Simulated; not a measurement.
Molecular dynamics on a 2×2×1 supercell (16 atoms) of MgS (NiAs type), relaxed with r2SCAN. Forces come from PBEsol: Langevin thermostat and barostat (NPT), 2200 K, steps of 1 fs. Computed, non-magnetic; the trajectory is short and the cell small, so nothing here is a converged average. The structure comes from a prototype and may be hypothetical.

```yaml
crystal:
  lattice:
    - [7.2908696108, 1.0e-10, 0.0]
    - [-3.6454348054, 6.3140782986, 0.0]
    - [0.0, 0.0, 6.1473560943]
  atoms:
    - { symbol: Mg, position: [0.0, 0.0, 0.0] }
    - { symbol: Mg, position: [0.0, 0.0, 0.5] }
    - { symbol: S, position: [0.1666666667, 0.3333333333, 0.25] }
    - { symbol: S, position: [0.3333333333, 0.1666666667, 0.75] }
    - { symbol: Mg, position: [0.0, 0.5, 0.0] }
    - { symbol: Mg, position: [0.0, 0.5, 0.5] }
    - { symbol: S, position: [0.1666666667, 0.8333333333, 0.25] }
    - { symbol: S, position: [0.3333333333, 0.6666666667, 0.75] }
    - { symbol: Mg, position: [0.5, 0.0, 0.0] }
    - { symbol: Mg, position: [0.5, 0.0, 0.5] }
    - { symbol: S, position: [0.6666666667, 0.3333333333, 0.25] }
    - { symbol: S, position: [0.8333333333, 0.1666666667, 0.75] }
    - { symbol: Mg, position: [0.5, 0.5, 0.0] }
    - { symbol: Mg, position: [0.5, 0.5, 0.5] }
    - { symbol: S, position: [0.6666666667, 0.8333333333, 0.25] }
    - { symbol: S, position: [0.8333333333, 0.6666666667, 0.75] }
kpoints:
  mp_grid: { grid: [3, 3, 3] }
hamiltonian:
  xc: pbesol
scf:
  occupations: { method: fermi_dirac, width: 0.19 }
md:
  ensemble: npt_langevin
  temperature: 2200
  timestep: 1.0
  n_steps: 30
  initial_velocities: maxwell_boltzmann
  seed: 1474
```

Command: `dft run input.yaml --threads 4 --pin off --max-ram 3686MiB --backend cpu --events-out ev --progress --plain --runs-dir out`.

Task: What wall time did it need on 4 threads of Arm Neoverse V1 (shared host), load about 1.0 per core, and how much host memory at the peak?

Result: About 3.8 min, with a peak of 1.1 GiB.

| step | t (fs) | T (K) | free energy F from step 0 (meV/atom) | kinetic energy (meV/atom) | pressure (GPa) | volume (Å³/atom) | largest force (eV/Å) |
| --- | --- | --- | --- | --- | --- | --- | --- |
| 0 | 0 | 2062 | 0.0 | 266.6 | 0.77 | 17.69 | 0.00 |
| 1 | 1 | 2063 | 0.6 | 266.6 | 0.79 | 17.69 | 0.15 |
| 2 | 2 | 2042 | 2.3 | 263.9 | 0.83 | 17.69 | 0.30 |
| 3 | 3 | 1895 | 5.0 | 245.0 | 0.80 | 17.68 | 0.45 |
| 4 | 4 | 1889 | 8.7 | 244.1 | 0.92 | 17.68 | 0.60 |
| 5 | 5 | 1847 | 13.3 | 238.8 | 1.05 | 17.68 | 0.76 |
| 6 | 6 | 1764 | 18.7 | 228.1 | 1.16 | 17.68 | 0.92 |
| 7 | 7 | 1852 | 25.0 | 239.4 | 1.43 | 17.67 | 1.09 |
| 8 | 8 | 1947 | 32.4 | 251.7 | 1.75 | 17.67 | 1.27 |
| 9 | 9 | 2146 | 41.1 | 277.4 | 2.17 | 17.67 | 1.46 |
| 10 | 10 | 2078 | 51.1 | 268.6 | 2.38 | 17.67 | 1.65 |
| 11 | 11 | 2059 | 61.7 | 266.1 | 2.63 | 17.68 | 1.83 |
| 12 | 12 | 2051 | 73.0 | 265.1 | 2.89 | 17.69 | 2.00 |
| 13 | 13 | 1984 | 85.2 | 256.4 | 3.11 | 17.69 | 2.18 |
| 14 | 14 | 1909 | 98.3 | 246.7 | 3.34 | 17.70 | 2.35 |
| 15 | 15 | 1955 | 112.1 | 252.7 | 3.66 | 17.72 | 2.53 |
| 16 | 16 | 1909 | 126.3 | 246.7 | 3.89 | 17.74 | 2.72 |
| 17 | 17 | 1862 | 141.0 | 240.6 | 4.11 | 17.76 | 2.92 |
| 18 | 18 | 1638 | 155.5 | 211.8 | 4.18 | 17.78 | 3.13 |
| 19 | 19 | 1444 | 169.2 | 186.6 | 4.26 | 17.81 | 3.31 |
| 20 | 20 | 1321 | 182.0 | 170.8 | 4.38 | 17.82 | 3.47 |
| 21 | 21 | 1282 | 194.1 | 165.7 | 4.56 | 17.84 | 3.62 |
| 22 | 22 | 1288 | 205.8 | 166.5 | 4.75 | 17.86 | 3.78 |
| 23 | 23 | 1214 | 217.0 | 156.9 | 4.86 | 17.88 | 3.94 |
| 24 | 24 | 1159 | 227.0 | 149.8 | 4.95 | 17.90 | 4.06 |
| 25 | 25 | 1219 | 235.3 | 157.6 | 5.07 | 17.92 | 4.13 |
| 26 | 26 | 1124 | 242.3 | 145.2 | 5.03 | 17.94 | 4.17 |
| 27 | 27 | 1116 | 248.0 | 144.2 | 5.02 | 17.97 | 4.18 |
| 28 | 28 | 1086 | 252.9 | 140.4 | 4.99 | 17.99 | 4.16 |
| 29 | 29 | 1111 | 257.1 | 143.6 | 4.97 | 18.02 | 4.12 |
| 30 | 30 | 1166 | 259.7 | 150.7 | 4.92 | 18.05 | 4.05 |

The temperature starts at 2062 K, is lowest at step 28 (1086 K, 28 fs) and ends at 1166 K. The thermostat hasn't had time to restore it. The atoms start on their lattice sites with kinetic energy alone, so much of it first passes into potential energy.

Positions (Å) and forces (eV/Å) at step 30:
```
cell (Å): 7.341 0.000 0.000; -3.670 6.357 0.000; 0.000 0.000 6.189
Mg  -0.080   0.002  -0.107     0.171  -0.972   1.528
Mg  -0.421   0.152   3.103     1.230  -0.468  -0.862
S    0.117   2.469   1.819    -2.866  -2.442  -1.487
S    1.396   1.051   4.680     1.967   0.221  -0.694
Mg  -1.798   3.332   0.165     0.490   0.097   0.152
Mg  -1.812   3.171   3.247     1.422  -0.027  -0.883
S   -1.739   5.502   1.620    -1.494  -0.388  -0.323
S    0.115   4.363   4.836    -1.679  -0.569  -1.723
Mg   3.580  -0.069  -0.097    -0.830   0.611   0.497
Mg   3.835   0.048   2.772    -0.642   0.009   1.461
S    3.769   2.214   1.616     0.514  -0.682  -0.740
S    5.405   0.798   4.832    -0.292   1.345  -0.623
Mg   1.731   3.150  -0.372     1.079  -0.460   1.519
Mg   1.950   3.048   2.902     1.167  -0.138   1.926
S    1.586   4.932   1.636     2.032   2.530  -1.024
S    3.922   3.956   4.580    -2.270   1.332   1.276
```
